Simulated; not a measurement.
Method: DFT PBE, scalar-relativistic, plane waves, PAW. All cells share a 420 eV cutoff and Γ-centred k meshes spaced about 0.3 Å⁻¹ or finer (0.25 for metals, 2π included). No spin polarisation.

Temperature and zero-point effects are left out.

Compare these two cells of In3Te5, each relaxed at this level.

A.

```yaml
crystal:
  lattice:
    - [6.32493, 0.00000, 0.00000]
    - [0.00000, 6.32493, 0.00000]
    - [0.00000, 0.00000, 6.32493]
  atoms:
    - { symbol: In, position: [0.50000, 0.00000, 0.00000] }
    - { symbol: In, position: [0.00000, 0.50000, 0.00000] }
    - { symbol: In, position: [0.00000, 0.00000, 0.50000] }
    - { symbol: Te, position: [0.00000, 0.50000, 0.50000] }
    - { symbol: Te, position: [0.50000, 0.00000, 0.50000] }
    - { symbol: Te, position: [0.50000, 0.50000, 0.00000] }
    - { symbol: Te, position: [0.00000, 0.00000, 0.00000] }
    - { symbol: Te, position: [0.50000, 0.50000, 0.50000] }
```

B.

```yaml
crystal:
  lattice:
    - [4.32156, 0.00000, 0.00000]
    - [-2.16078, 3.74258, 0.00000]
    - [0.00000, 0.00000, 15.60942]
  atoms:
    - { symbol: In, position: [0.00000, 0.00000, 0.00000] }
    - { symbol: In, position: [0.33333, 0.66667, 0.37551] }
    - { symbol: In, position: [0.66667, 0.33333, 0.62449] }
    - { symbol: Te, position: [0.66667, 0.33333, 0.89255] }
    - { symbol: Te, position: [0.33333, 0.66667, 0.10745] }
    - { symbol: Te, position: [0.00000, 0.00000, 0.50000] }
    - { symbol: Te, position: [0.66667, 0.33333, 0.27281] }
    - { symbol: Te, position: [0.33333, 0.66667, 0.72718] }
```

Question: Which would you expect to be lower, and how large is the difference?

Answer: A is lower, by 7 meV/atom. A has space group Pm-3m (No. 221), 31.6 Å³/atom and no gap on its mesh; B has space group P-3m1 (No. 164), 31.6 Å³/atom and no gap. In A, In has 6 Te at 3.16 Å; Te on a site of symmetry 4/mmm has 2 Te at 3.16 Å and 4 In at 3.16 Å; around Te on a site of symmetry m-3m lie 6 In at 3.16 Å; 1 more site not described. In B, around In on a site of symmetry -3m lie 6 Te at 3.01 Å; In on a site of symmetry 3m is surrounded by 3 Te at 2.97 Å and 3 Te at 3.16 Å; Te on a site of symmetry 3m has 3 In at 3.01 Å; 2 more sites not described. Both come from trial cells of a structure search.

For metals, differences of a few meV/atom aren't resolved. No dispersion correction is applied, so the spacing and binding between layers, chains or molecules are poorly described (P-3m1), and this can change margins and order among such cells. These runs have no spin–orbit coupling, which can matter for Te. In Pm-3m, P-3m1 an odd number of electrons in the primitive cell allows no gap without spin; a larger cell or a magnetic state could open one. Cells relaxed within their symmetry can be saddle points.

Wall time of the runs, where recorded: PBE cell relaxation (2 runs, 8 atoms), 1.7 to 3.8 min each on one thread; PBE phonon run, 7.1 min on 3 threads. They ran on Arm Neoverse V1. Launch command of the longest: `dft run input.yaml --threads 3 --pin off --max-ram 7680MiB --backend cpu --events-out ev --progress --plain --runs-dir out`. Each time covers all that its run computed. The hosts were shared, and the program was a development build.
